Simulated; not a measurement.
The cell is an ordered 6-atom cell of Al₂GaP₃ on the zincblende lattice (Imm2); cell and atoms were relaxed with r2SCAN. Space group Imm2 (No. 44), orthorhombic; a = 3.869 Å, b = 11.606 Å, c = 5.469 Å in the conventional setting, 20.46 Å³ an atom. Al has 4 P at 2.37 Å; P has 1 Ga at 2.37 Å and 3 Al at 2.37 Å; Ga has 4 P at 2.37 Å; P has 2 Ga at 2.37 Å and 2 Al at 2.37 Å.

4 runs of the program on this cell differ in the functional (and in the settings that go with it). Levels are in eV from each run's valence top; v1 is the last filled band, c1 the first empty one.

Run A, mean stress 0.0 GPa (compression positive):
```tsv
point	v5	v3	v1	c1	c2	c3
Γ	-1.70	-0.01	0.00	2.92	3.06	3.60
X	-2.37	-1.75	-0.31	1.92	2.49	4.26
F₀	-2.33	-2.24	-1.23	2.32	2.42	2.84
Λ₀	-1.80	-0.80	-0.73	2.37	2.92	3.46
```

Run B, mean stress +0.2 GPa (compression positive):
```tsv
point	v5	v3	v1	c1	c2	c3
Γ	-1.79	-0.01	0.00	3.37	3.47	3.92
X	-2.49	-1.82	-0.33	2.28	2.94	4.78
F₀	-2.45	-2.34	-1.28	2.73	2.80	3.31
Λ₀	-1.89	-0.83	-0.76	2.83	3.33	3.82
```

Run C, mean stress +1.7 GPa (compression positive):
```tsv
point	v5	v3	v1	c1	c2	c3
Γ	-1.64	-0.01	0.00	2.50	2.70	3.06
X	-2.27	-1.71	-0.30	1.61	2.17	3.80
F₀	-2.25	-2.15	-1.18	2.01	2.10	2.53
Λ₀	-1.73	-0.77	-0.71	2.03	2.53	2.97
```

Run D, mean stress 0.0 GPa (compression positive):
```tsv
point	v5	v3	v1	c1	c2	c3
Γ	-1.83	-0.02	0.00	4.04	4.16	4.59
X	-2.53	-1.86	-0.35	2.95	3.63	5.48
F₀	-2.49	-2.38	-1.30	3.40	3.47	3.99
Λ₀	-1.92	-0.84	-0.76	3.49	4.00	4.49
```

**Question.** Match the runs to PBE, r2SCAN, HSE06, PBE0.

**Answer.** A is r2SCAN, B is HSE06, C is PBE, D is PBE0. In order of the gap: PBE 1.61, r2SCAN 1.92, HSE06 2.28, PBE0 2.95 eV.

No spin polarisation. The prototype was imposed, so other structures may be more stable.

The program warns that its thresholds are loose for a hybrid's stress.

The meshes of the hybrids are coarse, so their gaps aren't converged to the digits shown.

Wall times with 6 atoms in the input: PBE band structure, 6.8 s; r2SCAN single point, 11 s; r2SCAN relaxation, 28 s; PBE relaxation, 29 s; PBE0 single point, 61 s; HSE06 single point, 62 s. They ran on 4 threads of Intel Xeon Platinum 8488C (Sapphire Rapids). Launch command: `dft run input.yaml --threads 4 --pin off --max-ram 6451MiB --backend cpu --events-out ev --progress --plain --runs-dir out`. Each time covers all that its run computed. The hosts were shared, so the times are rough. The program was a development build.
